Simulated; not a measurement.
## Convergence notes, G0W0 on SnS (rocksalt)

SnS built on the rocksalt prototype, relaxed with r2SCAN; one-shot G0W0 without spin-orbit coupling. The cell comes from a prototype generator: it can be a known phase or a hypothetical one. Spin polarisation is off.

```cif
data_structure
_symmetry_space_group_name_H-M 'Fm-3m'
_symmetry_Int_Tables_number 225
_cell_length_a 5.8071
_cell_length_b 5.8071
_cell_length_c 5.8071
_cell_angle_alpha 90.000
_cell_angle_beta 90.000
_cell_angle_gamma 90.000
_cell_volume 195.83
loop_
_atom_site_label
_atom_site_type_symbol
_atom_site_symmetry_multiplicity
_atom_site_Wyckoff_symbol
_atom_site_fract_x
_atom_site_fract_y
_atom_site_fract_z
_atom_site_occupancy
Sn1 Sn 4 a 0.00000 0.00000 0.00000 1
S1 S 4 b 0.50000 0.00000 0.00000 1
```

Gaps are read over the mesh points alone. G0W0 here is at a finite number of bands, screening cutoff and k mesh, not at the basis limit.
```csv
start,potentials,frequency model,mesh,empty bands,screening cutoff (eV),Kohn-Sham gap (eV),G0W0 gap (eV)
r2SCAN,PAW,contour deformation,6×6×6,268,180,0.51,0.51
r2SCAN,PAW,contour deformation,6×6×6,520,260,0.51,0.45
HSE06,PAW,contour deformation,6×6×6,268,180,0.42,0.46
PBE,PAW,contour deformation,6×6×6,268,180,0.61,0.57
PBE0,PAW,contour deformation,6×6×6,268,180,0.64,0.43
r2SCAN,PAW,Godby-Needs pole,6×6×6,268,180,0.51,0.64
```

Over the mesh points the r2SCAN gap of 0.51 eV becomes a quasiparticle gap of 0.45 eV (direct at L), a change of -0.06 eV. Renormalisation factors Z lie between 0.67 and 0.76.

Raising bands and cutoff together moves the gap by -0.06 eV (180 to 260 eV); the last step is still large, so the basis limit isn't reached. Starting from HSE06 (0.42 eV against r2SCAN's 0.51 eV) gives 0.46 eV, -0.05 eV from G0W0@r2SCAN at the same screening cutoff. Starting from PBE (0.61 eV against r2SCAN's 0.51 eV) gives 0.57 eV, +0.06 eV from G0W0@r2SCAN at the same screening cutoff. Starting from PBE0 (0.64 eV against r2SCAN's 0.51 eV) gives 0.43 eV, -0.08 eV from G0W0@r2SCAN at the same screening cutoff. The Godby-Needs plasmon pole differs from contour deformation by +0.13 eV. On these meshes the dielectric constant comes out too large, which adds an error that these runs don't bound. r2SCAN runs take a wave cutoff of 500 eV.

The program warns that the k mesh is coarse for exact exchange in some of these runs, so their gaps aren't converged.

Run times: 6 timed runs behind this (inputs of 2 atoms) took 27 to 73 s of wall time each (median 44 s), on one NVIDIA H100 GPU, with 2 threads of AMD EPYC 7R13 (Zen 3). The hosts were shared with other jobs. The program was a development build.
